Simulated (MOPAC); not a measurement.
## LiH: one setting at a time in MOPAC

Simulated with MOPAC 23.2.5. This is a test of settings. The cell was built from a prototype and was relaxed with r2SCAN in plane waves (unnamed code). Not every such cell is a known phase. All runs are without spin polarisation.

Space group F-43m (No. 216), cubic; conventional cell a = 4.290 Å, 9.87 Å³ an atom. Li has 4 H at 1.86 Å; H has 4 Li at 1.86 Å.

The base run uses PM7 on a cluster of 64 atoms.

```
PM7 1SCF GRADIENTS AUX(PRECISION=6) THREADS=1
crystal as a cluster of 2x2x2 conventional cells

Li 6.435366 1 0.000000 1 -6.435366 1
H 7.507927 1 1.072561 1 -5.362805 1
Li 2.145122 1 0.000000 1 -6.435366 1
H 3.217683 1 1.072561 1 -5.362805 1
Li 4.290244 1 2.145122 1 -6.435366 1
H 5.362805 1 3.217683 1 -5.362805 1
Li 6.435366 1 4.290244 1 -6.435366 1
H 7.507927 1 5.362805 1 -5.362805 1
Li 4.290244 1 0.000000 1 -4.290244 1
H 5.362805 1 1.072561 1 -3.217683 1
Li 6.435366 1 2.145122 1 -4.290244 1
H 7.507927 1 3.217683 1 -3.217683 1
Li 6.435366 1 0.000000 1 -2.145122 1
H 7.507927 1 1.072561 1 -1.072561 1
Li 0.000000 1 2.145122 1 -6.435366 1
H 1.072561 1 3.217683 1 -5.362805 1
Li 2.145122 1 4.290244 1 -6.435366 1
H 3.217683 1 5.362805 1 -5.362805 1
Li 4.290244 1 6.435366 1 -6.435366 1
H 5.362805 1 7.507927 1 -5.362805 1
Li 0.000000 1 0.000000 1 -4.290244 1
H 1.072561 1 1.072561 1 -3.217683 1
Li 2.145122 1 2.145122 1 -4.290244 1
[... 27 lines left out ...]
Li 0.000000 1 0.000000 1 0.000000 1
H 1.072561 1 1.072561 1 -7.507927 1
Li 2.145122 1 2.145122 1 0.000000 1
H 3.217683 1 3.217683 1 -7.507927 1
Li 4.290244 1 4.290244 1 0.000000 1
H 5.362805 1 5.362805 1 -7.507927 1
Li 6.435366 1 6.435366 1 0.000000 1
H 7.507927 1 7.507927 1 -7.507927 1
Li 0.000000 1 6.435366 1 -2.145122 1
H 1.072561 1 7.507927 1 -1.072561 1
Li 0.000000 1 4.290244 1 0.000000 1
H 1.072561 1 5.362805 1 -7.507927 1
Li 2.145122 1 6.435366 1 0.000000 1
H 3.217683 1 7.507927 1 -7.507927 1
Tv 8.580488 1 0.000000 1 0.000000 1
Tv 0.000000 1 0.000000 1 -8.580488 1
Tv 0.000000 1 8.580488 1 0.000000 1
```

Command: `mopac run.mop`. It took 1.9 s on 1 thread of AMD EPYC 7R43 64-Core Processor (Zen 3), on a shared host, peak memory 0.022 GiB.

It converged with a gap of 11.18 eV. MOPAC's gap is a Hartree-Fock orbital gap, usually far wider than a measured one, and its energy is the heat of formation.

Each further run moved one setting: method (Hamiltonian); CHARGE (charge of the cell); cluster (size of the cluster in conventional cells). Changes are from the base run, which isn't itself converged in every setting; energies of another Hamiltonian, functional, basis or charge aren't compared.

```json
{"setting": "method = PM3", "how it ended": "converged", "gap change (eV)": "-3.67", "energy change (meV/atom)": "–", "time (s)": "2.1"}
{"setting": "method = PM6-D3H4", "how it ended": "converged", "gap change (eV)": "1.13", "energy change (meV/atom)": "–", "time (s)": "1.9"}
{"setting": "method = MNDOD", "how it ended": "converged", "gap change (eV)": "-0.60", "energy change (meV/atom)": "–", "time (s)": "2.1"}
{"setting": "method = RM1", "how it ended": "refused", "gap change (eV)": "–", "energy change (meV/atom)": "–", "time (s)": "0.07"}
{"setting": "CHARGE = 2 (poor on purpose)", "how it ended": "refused", "gap change (eV)": "–", "energy change (meV/atom)": "–", "time (s)": "0.07"}
{"setting": "cluster = 1x1x1 (poor on purpose)", "how it ended": "refused", "gap change (eV)": "–", "energy change (meV/atom)": "–", "time (s)": "0.07"}
```

With method = RM1 nothing was computed: the Hamiltonian has no parameters for an element here. With CHARGE = 2 nothing was computed: the program refuses a charged unit cell. With cluster = 1x1x1 nothing was computed: the program refuses so small a cluster.

The end of the log, shortened, for method = RM1:

```
    NO.       ATOM           X           Y           Z
  H: (RM1): G.B. ROCHA, R.O. FREIRE, A.M.SIMAS, J.J.P. STEWART, J. COMP. CHEM. 27, 1101 (2006)
 DATA ARE NOT AVAILABLE FOR ELEMENT NO.  3
          SOME ELEMENTS HAVE BEEN SPECIFIED FOR WHICH
          NO PARAMETERS ARE AVAILABLE.  CALCULATION STOPPED.
          Parameters for some elements are missing
           Empirical Formula: H32 Li32  =    64 atoms
 *     Error and normal termination messages reported in this calculation     *
 * Parameters for some elements are missing                                   *
 * JOB ENDED NORMALLY                                                         *
 TOTAL JOB TIME:             0.01 SECONDS
 == MOPAC DONE ==
```
